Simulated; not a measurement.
## What DFT gives for KHN

```xyz
12
Lattice="5.8842 0.0000 0.0000 0.0000 3.9294 0.0000 -2.6781 0.0000 7.2165" Properties=species:S:1:pos:R:3 pbc="T T T"
K     4.3375    1.0099    0.4258
K     3.1497    2.9746    3.1825
K    -1.1314    2.9196    6.7907
K     0.0564    0.9549    4.0340
H     1.1659    0.5462    1.7103
H     0.4372    2.5109    1.8979
H     2.0403    3.3832    5.5062
H     2.7689    1.4185    5.3186
N     2.0534    1.0374    1.5227
N    -0.4503    3.0021    2.0856
N     1.1527    2.8921    5.6938
N     3.6565    0.9273    5.1309
```

Single point with r2SCAN, no spin polarisation. Cutoff 500 eV, PAW datasets, 5×7×4 Γ-centred k mesh, methfessel-paxton filling (width 0.1552 eV).

Question: Which element gives electrons and which takes them?

Answer: Bader charges in e: K +0.79, H +0.30, N -1.09. In the mean K gives up most and N takes most.

Question: What does the stress say?

Answer: The pressure is 4.5 GPa (compression positive), so with the atoms held at these fractions the cell would first expand. The principal stresses 2.8, 3.2, 7.6 GPa differ, so its shape would change too.

Question: Is there a gap?

Answer: It is a metal, with about 20 states/eV a cell as the mean within 0.25 eV of the Fermi level, mostly N p (95 %).

Question: Is it stable against the elements?

Answer: 0.43 eV an atom against the elements' usual phases (free molecules for gases, crystals otherwise, with no correction for O₂ or N₂), so at this geometry it isn't bound against them. Relaxing would lower it.

Origin: a known structure type with other elements, at an estimated volume, so it need not be a known compound. Caveats: many states at the Fermi level without spin polarisation, so a magnetic state may lie lower; the Fermi level lies in a narrow band between gaps, which spin or distortion may split; wide smearing.

Time and hardware: the run behind this (12 atoms in its input) took 3.3 min of wall time on one thread (processor not recorded). The program was a development build.
